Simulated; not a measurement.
The guess for BC4 was made by a generator: 4-, 5-connected net, elements by coordination (C2/m, No. 12). The dimensions are guesses.

```xyz
5
Lattice="2.2015 -1.5574 0.0000 2.2015 1.5574 0.0000 -1.1437 0.0000 3.3488" Properties=species:S:1:pos:R:3 pbc="T T T"
B     2.2015    0.0000    0.0000
C    -0.0557    0.0000    2.1935
C     3.3150    0.0000    1.1553
C     2.1503    0.0000    2.2604
C     1.1090    0.0000    1.0884
```

These are results of DFT PBE, scalar-relativistic, plane waves, PAW, not measurements. Cutoff 420 eV, Gaussian smearing, Γ-centred meshes. Cell and atoms relax first on a coarse mesh and then on a finer one. In between, the cell is made exact in the group found at 0.06 Å. In metals the finer mesh still leaves noise of several meV/atom or more. The steps can't lower the symmetry of their start. No spin polarisation in the relaxation; trial moments died out in a coarse test.

A guess keeps its type if space group and coordination stay and the shape of the cell changes little (axis ratios within about 15 %, angles within 6°); the volume may change.

Problem. Does it keep its structure type, or change into something else?

Solution. It doesn't keep its type. The symmetry stays C2/m (No. 12). The volume per atom grows by 255.5 %, from 4.6 to 16.3 Å³. The shortest distance goes from 1.46 Å (C–C) to 1.23 Å (C–C). Counting neighbours within 15 % of an atom's shortest distance, the start has B 4, C 5 and the end B 2, C 2/3. In detail, at the end around B lie 2 C at 1.46 Å; C on its first site is surrounded by 1 C at 1.23 Å and 1 C at 1.40 Å; around C on its second site lie 2 C at 1.40–1.45 Å and 1 B at 1.46 Å.

```
CELL_PARAMETERS angstrom
2.48761 -4.23426 0.00000
2.48761 4.23426 0.00000
-0.69489 0.00000 3.87477
ATOMIC_POSITIONS crystal
B 0.50000 0.50000 0.00000
C 0.12601 0.12601 0.53382
C 0.87399 0.87399 0.46618
C 0.58974 0.58974 0.37411
C 0.41026 0.41026 0.62589
```

The last run used a 10×10×10 mesh for its 5-atom cell and Gaussian smearing of 0.10 eV. No dispersion correction is applied, so the spacing and binding between layers, chains or molecules are poorly described. An odd number of electrons in the primitive cell allows no gap without spin; a larger cell or a magnetic state could open one. A structure relaxed within its symmetry needn't be a true minimum.

In counts of neighbours, a slash parts the counts of unlike sites.

Wall-clock times with 5 atoms in the input, where recorded: PBE single point (3 runs), 6.9 to 18 s each; PBE cell relaxation (3 runs), 62 s to 11 min each. They ran on one thread of Intel Xeon at 2.5 GHz (Skylake/Cascade Lake). Launch command: `dft run input.yaml --threads 1 --pin off --max-ram 2560MiB --backend cpu --events-out ev --progress --plain --runs-dir out`. Each time covers all that its run computed. The hosts were shared, so the times are rough. The program was a development build.
